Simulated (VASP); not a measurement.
Input of a VASP 6.6.1 run:

The input INCAR:

```
SYSTEM = Si12H3C20
PREC = Accurate
ENCUT = 450
EDIFF = 1E-6
ISMEAR = 0
SIGMA = 0.03
LREAL = .False.
LASPH = .True.
NELM = 60
ALGO = Fast
ISIF = 2
LWAVE = .False.
LCHARG = .False.
ICORELEVEL = 1
KPAR = 4
```

Contents of KPOINTS:

```
regular mesh
0
Gamma
  8 8 1
  0 0 0
```

The input POSCAR:

```
Si12H3C20                               
1.0
    4.6215000000      2.6682242691      0.0000000000
    0.0000000000      5.3364485381      0.0000000000
    0.0000000000      0.0000000000     34.2840000000
  Si              C               H             
    12    20     3
Selective dynamics
Direct
     0.0000000000000000    0.0000000000000000    0.5904316896954505   T   T   T
     0.3333333332999970    0.3333333332999970    0.5809131749080825   T   T   T
     0.6666666667000030    0.6666666667000030    0.5904316896954505   T   T   T
     0.3333333332999970    0.0001961558643842    0.5162517820749137   T   T   T
     0.6664705108356184    0.3333333332999970    0.5162517820749137   T   T   T
     0.0001961558643842    0.6664705108356184    0.5162517820749137   T   T   T
     0.6668117485647080    0.9998549181352949    0.4438742918497646   T   T   T
     0.9998549181352949    0.3333333332999970    0.4438742918497646   T   T   T
     0.3333333332999970    0.6668117485647080    0.4438742918497646   T   T   T
     0.0000000000000000    0.0000000000000000    0.3713102322000026   F   F   F
     0.3333333332999970    0.3333333332999970    0.3713102322000026   F   F   F
     0.6666666667000030    0.6666666667000030    0.3713102322000026   F   F   F
     0.3333333332999970    0.9940892981022009    0.5720903709296239   T   T   T
     0.6725773685978020    0.3333333332999970    0.5720903709296239   T   T   T
     0.9940892981022009    0.6725773685978020    0.5720903709296239   T   T   T
     0.6668906516826533    0.9997760150173497    0.4989300350100614   T   T   T
     0.9997760150173497    0.3333333332999970    0.4989300350100614   T   T   T
     0.3333333332999970    0.6668906516826533    0.4989300350100614   T   T   T
     0.0000000000000000    0.0000000000000000    0.4260231358727775   T   T   T
     0.3333333332999970    0.3333333332999970    0.4259916350665311   T   T   T
     0.6666666667000030    0.6666666667000030    0.4260231358727775   T   T   T
     0.3333333332999970    0.0000000000000000    0.3529343133999987   F   F   F
     0.6666666667000030    0.3333333332999970    0.3529343133999987   F   F   F
     0.0000000000000000    0.6666666667000030    0.3529343133999987   F   F   F
     0.0000000000000000    0.0000000000000000    0.6485514385825073   T   T   T
     0.1726507300177316    0.1732613448068948    0.6565436106959854   T   T   T
     0.0125787414246204    0.4934053218931083    0.6565436106959854   T   T   T
     0.1732613448068948    0.6540879252753823    0.6565436106959854   T   T   T
     0.4940159366822714    0.0125787414246204    0.6565436106959854   T   T   T
     0.6540879252753823    0.1726507300177316    0.6565436106959854   T   T   T
     0.4934053218931083    0.4940159366822713    0.6565436106959854   T   T   T
     0.6666666667000030    0.6666666667000030    0.6485514385825073   T   T   T
     0.3333333332999970    0.0000000000000000    0.3208493758000017   F   F   F
     0.6666666667000030    0.3333333332999970    0.3208493758000017   F   F   F
     0.0000000000000000    0.6666666667000030    0.3208493758000017   F   F   F
```

Potentials or basis: VASP PAW LDA potentials, release 64 (Si, C, H).

Launch:

```console
$ cat potpaw_LDA.64/Si/POTCAR potpaw_LDA.64/C/POTCAR potpaw_LDA.64/H/POTCAR > POTCAR
$ mpirun -np 4 vasp_std > vasp.out
```

Problem. What does it give for the largest force?

Solution. 1.088 eV/Å.

Problem. Predict the band gap on the k mesh.

Solution. None (metal or under the smearing width).

Core levels (eV, on the scale of the bands):
```
atom                           levels
1 Si  1s -1770.0, 2s -133.1, 2p -90.0
2 Si  1s -1770.1, 2s -133.2, 2p -90.1
3 Si  1s -1770.0, 2s -133.1, 2p -90.0
4 Si  1s -1769.6, 2s -132.6, 2p -89.6
5 Si  1s -1769.6, 2s -132.6, 2p -89.6
6 Si  1s -1769.6, 2s -132.6, 2p -89.6
```

Time and hardware: the VASP run behind this (35 atoms in its input) took 13 min (wall time) on 4 MPI ranks of Intel Xeon Platinum 8259CL (Skylake/Cascade Lake). The host was shared with other jobs.
